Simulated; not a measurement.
4 guesses for Ru2C and where they end

The calculation used an electronic-structure code, DFT PBE, scalar-relativistic, plane waves, PAW. All cells share a 420 eV cutoff and Γ-centred k meshes spaced at most about 0.3 Å⁻¹ (about 0.25 or finer for metals, 2π included). No spin polarisation in the final relaxations.

Each guess was relaxed in cell and atoms at zero pressure, within the symmetry of its start. All energies are static (0 K, no zero-point motion). Coordination counts C atoms around Ru (those within 1.25 times the shortest such distance or 1.15 times the sum of covalent radii; the shortest distance is added where it is long for a bond; a slash parts the counts of unlike sites).

```tsv
guess	made from	start group	V start (Å³/atom)	end group	V end (Å³/atom)	coordination at the end	gap on mesh (eV)	E over the lowest end (meV/atom)
1	random cell	F-43m	14.0	F-43m	13.4	Ru 4/6 from 2.7 Å	0	919
2	Cr2C type	P-3m1	10.7	P-3m1 (anti-cadmium iodide)	11.4	Ru 3	0	0
3	Tb2Tl type	P6_3/mmc	12.9	P6_3/mmc	11.6	Ru 3/6	0	727
4	DyH2 type	Fm-3m	11.1	?	?	?	?	?
```

Guess 4 as it starts:

```
CELL_PARAMETERS angstrom
0.00000 2.55339 2.55339
2.55339 0.00000 2.55339
2.55339 2.55339 0.00000
ATOMIC_POSITIONS crystal
Ru 0.25000 0.25000 0.25000
Ru 0.75000 0.75000 0.75000
C 0.00000 0.00000 0.00000
```

Question: Fill in the missing row: what does this guess relax into, and where does it rank?

Answer: It ends in the anti-fluorite type, space group Fm-3m (No. 225), with a = 5.197 Å, 11.7 Å³/atom and no gap. It lies 0.32 eV/atom over the lowest end, above guess 2 and below guess 3. Counting C atoms around Ru, this end has Ru 4 and the lowest (guess 2) has Ru 3.

```yaml
crystal:
  lattice:
    - [0.00000, 2.59834, 2.59834]
    - [2.59834, 0.00000, 2.59834]
    - [2.59834, 2.59834, 0.00000]
  atoms:
    - { symbol: Ru, position: [0.25000, 0.25000, 0.25000] }
    - { symbol: Ru, position: [0.75000, 0.75000, 0.75000] }
    - { symbol: C, position: [0.00000, 0.00000, 0.00000] }
```

Formation energies are uncorrected and refer to the elements' standard structures at the same level.

Question: Is the lowest end bound against the elements?

Answer: No: its formation energy is +0.50 eV/atom. The separate elements lie lower, so it is unstable against them.

A magnetic state wasn't ruled out in cells without spin, among them P6_3/mmc. The reference form of C is held partly by dispersion forces, which this level lacks. Cells relaxed within their symmetry can be saddle points; a later kick test found a lower structure for Ru2C P-3m1. A lower structure may well exist outside this small set. Some candidate types were left out of the draw beforehand, so a known form may be missing.

Cost: 4 of the runs behind this (PBE cell relaxation; inputs of 3 to 6 atoms) took 8.8 to 39 s of wall time each, on one thread of AMD EPYC 9R45 (Zen 5). Launch command: `dft run input.yaml --threads 1 --pin off --max-ram 2560MiB --backend cpu --events-out ev --progress --plain --runs-dir out`. The hosts were shared, so the times are rough. The program was a development build.
